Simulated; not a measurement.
The calculation used DFT PBE, scalar-relativistic, plane waves, PAW. All cells share a 420 eV cutoff and Γ-centred k meshes spaced at most about 0.3 Å⁻¹ (about 0.25 or finer for metals, 2π included). Spin is collinear.

All energies are static (0 K, no zero-point motion).

Two relaxed structures of MgCuC₆N₆:

1. (parallel moments up to 0.6 μB)

Space group Fm-3m (No. 225). a = 10.830 Å, b = 10.830 Å, c = 10.830 Å, α = 90.00°, β = 90.00°, γ = 90.00°
| atom | site | symmetry | x | y | z |
| --- | --- | --- | --- | --- | --- |
| Mg | 4a | m-3m | 0.0000 | 0.0000 | 0.0000 |
| Cu | 4b | m-3m | 0.5000 | 0.0000 | 0.0000 |
| C | 24e | 4m.m | 0.2113 | 0.0000 | 0.0000 |
| N | 24e | 4m.m | 0.3192 | 0.0000 | 0.0000 |

2. (parallel moments up to 0.4 μB)

Space group Fm-3m (No. 225). a = 10.602 Å, b = 10.602 Å, c = 10.602 Å, α = 90.00°, β = 90.00°, γ = 90.00°
| atom | site | symmetry | x | y | z |
| --- | --- | --- | --- | --- | --- |
| Mg | 4b | m-3m | 0.5000 | 0.0000 | 0.0000 |
| Cu | 4a | m-3m | 0.0000 | 0.0000 | 0.0000 |
| C | 24e | 4m.m | 0.1856 | 0.0000 | 0.0000 |
| N | 24e | 4m.m | 0.2951 | 0.0000 | 0.0000 |

**Question.** Which arrangement of the elements on these sites is preferred, and by what margin?

**Answer.** Cell 2 is lower, by 257 meV/atom. The two share one framework of sites and differ in which element sits where. Cell 1 has space group Fm-3m (No. 225), 22.7 Å³/atom and no gap on its mesh; cell 2 has space group Fm-3m (No. 225), 21.3 Å³/atom and no gap. The shortest distance is 1.17 Å (C–N) in cell 1 and 1.16 Å (C–N) in cell 2. The denser one is the lower, and pressure would at first widen the difference. Even the lower one lies +0.49 eV/atom against the reference forms of the elements (uncorrected), so neither is stable at this level. In cell 1, Mg is surrounded by 6 C at 2.29 Å; around Cu lie 6 N at 1.96 Å; around C lie 1 N at 1.17 Å and 1 Mg at 2.29 Å; N has 1 C at 1.17 Å and 1 Cu at 1.96 Å. In cell 2, around Mg lie 6 N at 2.17 Å; Cu is surrounded by 6 C at 1.97 Å; C has 1 N at 1.16 Å and 1 Cu at 1.97 Å; N is surrounded by 1 C at 1.16 Å and 1 Mg at 2.17 Å. Both come from invented guesses.

In such compounds of Cu a zero gap at this level may well be an artefact, since no Hubbard U is applied. The magnetic state reached may not be the lowest. Cells relaxed within their symmetry can be saddle points.
